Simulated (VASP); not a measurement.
Write the native input for VASP 6.6.1 that does the following.

```
Task                   : relaxation of cell and atoms
Functional             : r2SCAN
Dispersion             : rVV10
Potentials or basis    : VASP PAW PBE potentials, release 64 (Cu, O)
Cutoff                 : 600 eV
k mesh                 : 11 × 11 × 10
Occupations            : gaussian, width 0.05 eV
Spin                   : no spin polarisation
Further INCAR settings : ALGO = Normal; EDIFF = 1e-06; IBRION = 2; EDIFFG = -0.02; NSW = 40; ISIF = 3
```

The structure of CuO lies in POSCAR:

```
CuO
1.0
    2.8363251100      0.0000000000      0.0000000000
   -1.4181625500      2.4563296000      0.0000000000
    0.0000000000      0.0000000000      2.7681127800
Cu O
1 1
Direct
    0.0000000000      0.0000000000      0.0000000000
    0.6666666667      0.3333333333      0.5000000000
```

Measurements of this composition are mostly on another form, of space group No. 15.

These files were run (other wordings do the same):

INCAR

```
SYSTEM = CuO
PREC = Accurate ; ENCUT = 600
EDIFF = 1E-6 ; ISMEAR = 0
SIGMA = 0.05 ; LREAL = .False.
LASPH = .True. ; NELM = 80
ALGO = Normal ; ISIF = 3
LWAVE = .False. ; LCHARG = .False.
METAGGA = R2SCAN ; LMIXTAU = .True.
LUSE_VDW = .True. ; IVDW_NL = 2
BPARAM = 11.95 ; CPARAM = 0.0093
IBRION = 2 ; NSW = 40
EDIFFG = -0.02
```

KPOINTS

```
regular mesh
0
Gamma
  11 11 10
  0 0 0
```

Potentials or basis: VASP PAW PBE potentials, release 64 (Cu, O).

The run is started by

```console
$ cat potpaw_PBE.64/Cu/POTCAR potpaw_PBE.64/O/POTCAR > POTCAR
$ mpirun -np 1 vasp_std > vasp.out
```

It gave:

```yaml
Relaxed_volume: 9.23 Å³/atom
Relaxed_cell: a = 2.834 Å, b = 2.834 Å, c = 2.654 Å, α = 90.00°, β = 90.00°, γ = 120.00°
Space_group_after_relaxing_to_0.05_Å: P-6m2 (No. 187)
Energy_gained_by_relaxing: 23.0 meV/atom
Ionic_steps: 5
Pressure_after_relaxing: 0.0 GPa
Band_gap_on_the_k_mesh: none (metal or under the smearing width)
```

Caveat: the PAW data sets were made with another functional, which shifts forces and pressure a little; an odd number of electrons without spin polarisation forces a metal; a magnetic or distorted state may lie lower; the run has no spin polarisation; semilocal functionals often make such compounds metallic where correlation or magnetic order opens a gap, which also shifts bond lengths.

Wall time 4.8 min on 1 thread of Intel(R) Xeon(R) Platinum 8488C (Sapphire Rapids), with other jobs on the host, peak memory 0.24 GiB.
